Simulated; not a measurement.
All numbers below come from DFT PBE, scalar-relativistic, plane waves, PAW. All cells share a 420 eV cutoff and Γ-centred k meshes spaced at most about 0.3 Å⁻¹ (about 0.25 or finer for metals, 2π included). No spin polarisation.

These are static total energies at zero pressure.

Question: Order these relaxed structures of Hf2TaN2 by energy, lowest first, with the energy over the lowest of them.
A.

```xyz
5
Lattice="3.4024 0.0000 0.0000 -1.7012 2.9466 0.0000 0.0000 0.0000 8.3767" Properties=species:S:1:pos:R:3 pbc="T T T"
Hf    1.7012    0.9822    5.6475
Hf    0.0000    1.9644    2.7292
Ta    0.0000    0.0000    0.0000
N     1.7012    0.9822    3.2537
N     0.0000    1.9644    5.1230
```

B.

```xyz
5
Lattice="-2.1331 2.1331 4.9478 2.1331 -2.1331 4.9478 2.1331 2.1331 -4.9478" Properties=species:S:1:pos:R:3 pbc="T T T"
Hf    2.1331    0.0000    2.4739
Hf    0.0000    2.1331    2.4739
Ta    0.0000    0.0000    0.0000
N     0.0000    0.0000    2.0334
N     0.0000    0.0000    7.8622
```

Answer: B (0 meV/atom), A (29 meV/atom). Forms: B I4/mmm; A P-3m1. Counting N atoms around Hf and Ta (those within 1.25 times the shortest such distance or 1.15 times the sum of covalent radii, 1.27 where that leaves under three; a plus sign parts nearer from farther groups; the shortest distance is added where it exceeds 1.18 times the sum of covalent radii): B has Hf 4, Ta 2; A has Hf 3+1, Ta 6 from 3.8 Å. Both come from invented guesses. The lowest form computed isn't among them: it has space group R-3m (No. 166), 14.0 Å³/atom and lies 278 meV/atom below the best shown.

For metals, differences of a few meV/atom aren't resolved. Spin–orbit coupling, which can matter for Hf and Ta, is left out. Cells relaxed within their symmetry can be saddle points. Some types were kept out of the candidates beforehand, so the set may lack a known form.
